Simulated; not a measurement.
**Stability test of a Sc₂Cd cell**

All numbers below come from an electronic-structure code, DFT PBE, scalar-relativistic, plane waves, PAW. Plane waves to 420 eV, a k mesh through Γ of 12×12×16 on the computed 3-atom cell and Gaussian smearing (0.10 eV); no spin polarisation.

The cell below (3 atoms, P6/mmm (No. 191)) is relaxed within its symmetry. It is a trial structure, and others of Sc₂Cd can lie lower.

```
Sc Cd
1.0
     5.07719    0.00000    0.00000
    -2.53859    4.39697    0.00000
     0.00000    0.00000    2.98157
Sc Cd
2 1
Direct
  0.33333 0.66667 0.50000
  0.66667 0.33333 0.50000
  0.00000 0.00000 0.00000
```

For the test a repeat of it with 6 atoms was strained at random by about 1.5 %, the atoms were moved at random (σ = 0.10 Å), and all was relaxed without symmetry on a coarse k mesh with 0.1 eV smearing.

The k mesh leaves about 4 meV/atom of noise in metals.

Question: Does it come back?

Answer: It returns to P6/mmm (No. 191), within 1 meV/atom of the start's energy. So it is a local minimum, stable against the distortions that fit this cell and this draw; softer or longer ones aren't excluded.

Cost: 3 runs of about 13 core-minutes in all, on Arm Neoverse V1 (shared hosts).